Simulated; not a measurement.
An input:

```yaml
crystal:
  lattice:
    - [4.2751219178, 0.0, 0.0]
    - [-2.1375609589, 3.7023641851, 0.0]
    - [0.0, 0.0, 2.6206497356]
  atoms:
    - { symbol: V, position: [0.0, 0.0, 0.0], spin: 1.0 }
    - { symbol: V, position: [0.3333333333, 0.6666666667, 0.5], spin: 1.0 }
    - { symbol: V, position: [0.6666666667, 0.3333333333, 0.5], spin: 1.0 }
hamiltonian:
  xc: r2scan
  pseudopotentials:
    kind: paw
    paw:
      V: "pseudopotentials/V.paw"
basis:
  ecutwfc: 500
  fft_grid_basis: typed
kpoints:
  mp_grid: { grid: [9, 9, 12], shift: [0, 0, 0] }
magnetization:
  spin_polarized: true
scf:
  occupations: { method: fermi_dirac, width: 0.05 }
relax:
  max_steps: 60
  f_tol: 0.01
  cell: {}
```

and its output:

```
Engine: dft, aarch64-unknown-linux-gnu
Pseudopotentials: kind: paw
Pseudopotential: V, paw, valence charge 13, recommended cutoff 500 eV (meta_gga) 
Functional definition: r2SCAN
  parameter k0 = 0.174
  parameter k1 = 0.065
  parameter a1 = 4.9479
  exchange = r2scan_x(k0 = k0, k1 = k1, a1 = a1)
  correlation = r2scan_c
Crystal: 3 atoms, lattice volume = 41.480 Å³
Basis set: ecut = 500 eV, 1071 PW (Γ), exchange–correlation on 128×128×80 points (64 copies of the dense FFT grid, shifted against one another)
Bands: 26, of which v1, the nominal top of the filled ones, is band 20 counted from 1 (19 counted from 0)
Symmetry: 24 space group operations
Space group: P6/mmm (ITA 191), of the structure as read, at distance tolerance 3.5e-5 Å
Magnetic group: BNS 191.233 (UNI 1463), of the structure as read, at distance tolerance 3.5e-5 Å
k-points: 84 of 972
Non-local potential: V, projectors of the file, l = 0: 3, l = 1: 2, l = 2: 3, l = 3: 1
PAW form: soft (Blöchl's): semilocal exchange-correlation on the pseudo side does not see the compensation charge
PAW frozen core: V, regenerated for the run's functional (the file was generated under x = pbe(κ = 0.804, μ = 0.2195149727645171), c = pbe(β = 0.06672455060314922))
PAW one-centre angular grid: V, 590 points (default); XC on 160 Gauss nodes
Initial density: superposition of atomic densities (chi_scale 0.1, normalization cell)
Starting moments: Σ|m| = 3 μB on 3 of 3 sites
Initial wavefunctions: pseudopotential atomic-orbital guess
Functional: x = r2scan, c = r2scan; τ floored in thin density (d = 2e-4 eV/Å³)
SCF iter   1: F=—  HF=-8751.604252 eV  |F-HF|=—  |Δ(HF+E_count)|=         —  Δρ=6.79e-2 (↑6.79e-2 ↓3.18e-2)  dr2=3.49e0  dr2_τ=2.02e-2  dr2_m=1.89e-1  M=2.263 μB ∫|m|=2.265 μB  β_m=1.00  ethr=3.10e-3  ⟨swp⟩=3.3  Hψ=14529  notcnv=0
Mixer restart at iter 1: flushing history
SCF iter   2: F=—  HF=-8750.179077 eV  |F-HF|=—  |Δ(HF+E_count)|=    1.43e0  Δρ=2.71e-2 (↑2.71e-2 ↓2.71e-2)  dr2=1.14e0  dr2_τ=6.29e-3  dr2_m=3.63e-3  M=2.211 μB ∫|m|=2.229 μB  β_m=0.82  ethr=3.10e-3  ⟨swp⟩=2.8  Hψ=9494  notcnv=0  defer=74  κ⁻¹=1.0e0(r=1)
SCF iter   3: F=—  HF=-8749.886177 eV  |F-HF|=—  |Δ(HF+E_count)|=   2.93e-1  Δρ=1.08e-2 (↑1.08e-2 ↓8.18e-3)  dr2=4.46e-2  dr2_τ=2.37e-3  dr2_m=7.49e-3  M=2.191 μB ∫|m|=2.219 μB  β_m=1.00  ethr=2.92e-3  ⟨swp⟩=3.1  Hψ=8447  notcnv=0  defer=74  κ⁻¹=6.1e-2(r=2)
SCF iter   4: F=—  HF=-8750.213151 eV  |F-HF|=—  |Δ(HF+E_count)|=         —  Δρ=1.31e-2 (↑1.13e-2 ↓1.31e-2)  dr2=1.54e-2  dr2_τ=2.35e-3  dr2_m=4.56e-2  M=1.761 μB ∫|m|=1.787 μB  β_m=1.00  ethr=1.14e-4  ⟨swp⟩=2.3  Hψ=7920  notcnv=0  defer=16
...
the starting moments were not kept: the SCF closed with an absolute magnetisation of 2.1e-8 μB, where they sum to 3 μB in size (3 sites). That is at most 0.1 of that sum. Measured as dr2_m measures the in/out step, that magnetisation stands 8.5e-17 eV from none, at or under the dr2_threshold of 3.0e-11 eV: it is no larger than a step whose dr2_m would equal this threshold.
SCF 7 converged in 11 iterations: F = -8750.870898 eV  dr2 = 6.88e-12
relax step   7: F+E_penalty+E_count = -8750.87089780 eV  Δ(F+E_penalty+E_count) = -2.303e-4 eV  max|allowed force component| = 7.401e-17 eV/Å  Δτ_max = 0.0000 Å  P = +0.004 GPa  Ω = 40.406 Å³  stress off target by 2.90e-2 GPa  SCF on the basis re-selected at this cell (its energy is not comparable with the rows above)  (11 SCF iters)
basis re-selected at this cell: Δ(F+E_penalty+E_count) = -2.303e-4 eV, ΔP = +0.003 GPa vs the last step (what re-selecting the basis moved, of the pressure what is left beyond the Pulay correction that the steps carried, after the strain that the cell walked since its last selection, with what the two solves' SCF thresholds leave and, on support functions, any second-order correction that the steps lacked; it is no measure of the basis error at this ecutwfc). The dense FFT grid was sized anew with the basis: this SCF ran on 36×36×18 points, the steps before it on 32×32×20, so part of this shift can come from that change (see relax.cell in the input reference). This SCF's stress stands 2.90e-2 GPa from its target on what of the cell is left free (relax.cell.stress_tol is 5.00e-2 GPa) and its largest allowed force component is 7.40e-17 eV/Å (relax.f_tol is 1.00e-2 eV/Å): within both
SCF converged after 11 iterations
Stability not checked: this state was not tested for a lower state beside it, because the mixer in use, unlike msr1, does not test its closes by its own steps (another_mixer; see scf.mixing.algorithm and scf.lower_state_search)
Magnetization: 0.0000 μB (19.5000 up, 19.5000 down)
Absolute magnetization: 0.0000 μB (∫|ρ↑−ρ↓|, with the PAW one-centre terms)
Spin contamination: 0.0000 ħ² per cell (⟨S²⟩ above its minimum at these occupations)
Per-site moments (μB) at R_I (Å): [(-2.0463594896553254e-9, 0.9778505772009188), (5.483892292831712e-9, 0.9778505772009188), (5.483892215056727e-9, 0.9778505772009188)]
Free energy (F): -8750.870898 eV
Harris-Foulkes:  -8750.870898 eV  (|F-HF|=5.46e-12)
Internal energy: -8750.840085 eV  (E = F + TS)
E sigma→0 (E₀):  -8750.855492 eV
Entropy (-TS):   -0.030813 eV (-10.271 meV/atom)
Fermi energy:    16.669264 eV
--- Per-component energies (eV) ---
  E_band       = -480.214334
  E_kinetic    = 1010.145980
  E_local      = -2705.504421  (includes V_loc(G=0)·N_el)
  E_nonlocal   = -136.101254
  E_hartree    = 1241.286255
  E_xc         = -380.180018
  E_vxc        = -553.417575  (∫ρ·V_xc dr)
  E_paw        = -3364.478041  (= ΣΔE_a)
  E_vpaw       = -614.929737  (= ΣTr[D̂ρ^β])
  E_aug_tail   = 0.000519  (compensation charges beyond the density's cutoff)
  E_vtau       = 37.019662  (kinetic-family band-sum trace: ∫τ·v_τ [+ j·A + Jᵃ·Aᵃ] dr)
  E_ewald      = -4415.211763
  E_core_change = -0.797343  (= ΣΔE_core)
  E_smearing   = -0.030813  (= −TS)
  E_closure    = 0.000000  (closes the sum)
  Σ components = -8750.870898   (vs F -8750.870898, Δ=0.00e0)
--- Forces (eV/Å), atoms counted from 1 ---
  atom   1  V     -0.00000000     0.00000000     0.00000000
  atom   2  V     -0.00000000     0.00000000     0.00000000
  atom   3  V      0.00000000    -0.00000000     0.00000000
  max |Σ_I F_I| component: 4.21e-30 eV/Å
--- Stress (GPa, compression-positive) ---
        0.020807       0.000000       0.000000
        0.000000       0.020807       0.000000
        0.000000       0.000000      -0.028993
  P = ⅓ Tr σ = 0.0042 GPa (0.042 kbar)
--- Relaxed structure (6 steps of the walk, 6 accepted, 1 SCFs on fresh bases) ---
  F+E_penalty+E_count = -8750.87089780 eV   max|allowed force component| = 7.401e-17 eV/Å   (the final SCF, on the basis selected at the relaxed cell)
  cell:  # Å, volume = 40.4059 Å³
    - [4.43642104534579, 0.0, 0.0]
    - [-2.218210522672895, 3.8420533271533692, 0.0]
    - [0.0, 0.0, 2.3705468538204095]
  atoms:
    - { symbol: V, position: [-1.660345819332574e-35, 1.1921003000340708e-35, 0.0] }
    - { symbol: V, position: [0.3333333333333333, 0.6666666666666666, 0.5] }
    - { symbol: V, position: [0.6666666666666666, 0.3333333333333333, 0.5] }
```

Cost: a run of the r2SCAN relaxation behind this (3 atoms in its input) took 2.2 min of wall time on 2 threads of Arm Neoverse V2, with a peak memory of 0.55 GiB. Command: `dft run input.yaml --threads 2 --pin off --max-ram 6144MiB --backend cpu --events-out ev --progress --plain --runs-dir out`. The host was shared with other jobs. The program was a development build.
